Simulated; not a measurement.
Computed with DFT PBE, scalar-relativistic, plane waves, PAW. Settings: cutoff 420 eV, Γ-centred meshes spaced at most about 0.3 Å⁻¹, and about 0.25 Å⁻¹ or finer for metals (2π included), Gaussian smearing. No spin polarisation in the final relaxations.

Temperature and zero-point effects are left out.

Two relaxed structures of BeTe₃:

A. Space group P6/mmm (No. 191), hexagonal, a = 5.321 Å, c = 4.686 Å. Around Be lie 2 Te at 2.34 Å and 6 Te at 3.07 Å; around Te on a site of symmetry -6m2 lie 3 Be at 3.07 Å and 3 Te at 3.07 Å; Te on a site of symmetry 6/mmm has 2 Be at 2.34 Å.

B. Space group Im-3m (No. 229), cubic, a = 6.012 Å. Be has 6 Te at 3.01 Å; Te has 2 Be at 3.01 Å and 4 Te at 3.01 Å.

Problem. Which is lower in energy, and by how much?

Solution. B is lower, by 205 meV/atom. A has space group P6/mmm (No. 191), 28.7 Å³/atom and no gap on its mesh; B has space group Im-3m (No. 229), 27.2 Å³/atom and no gap. Counting Te atoms around Be (those within 1.25 times the shortest such distance or 1.15 times the sum of covalent radii; the shortest distance is added where it is long for a bond), A has Be 2 and B has Be 6 from 3.0 Å. B holds Te–Te bonds in all directions (shortest 3.01 Å); in A the shortest Te–Te distance is 3.07 Å, near bonding range too. Even the lower one lies +0.29 eV/atom against the reference forms of the elements (uncorrected), so neither is stable at this level. Both come from invented guesses. A third cell relaxed alike, in P-6m2, lies 105 meV/atom below the lower of the two.

No dispersion correction is applied, so the spacing and binding between layers, chains or molecules are poorly described (P6/mmm), and this can change margins and order among such cells. Spin–orbit coupling, which can matter for Te, is left out. Cells relaxed within their symmetry can be saddle points.

Run times: 3 of the runs behind this (PBE cell relaxation; inputs of 4 atoms) took 47 s to 2 min of wall time each, on one thread of Arm Neoverse V2. Launch command: `dft run input.yaml --threads 1 --pin off --max-ram 2560MiB --backend cpu --events-out ev --progress --plain --runs-dir out`. The hosts were shared, so the times are rough. The program was a development build.
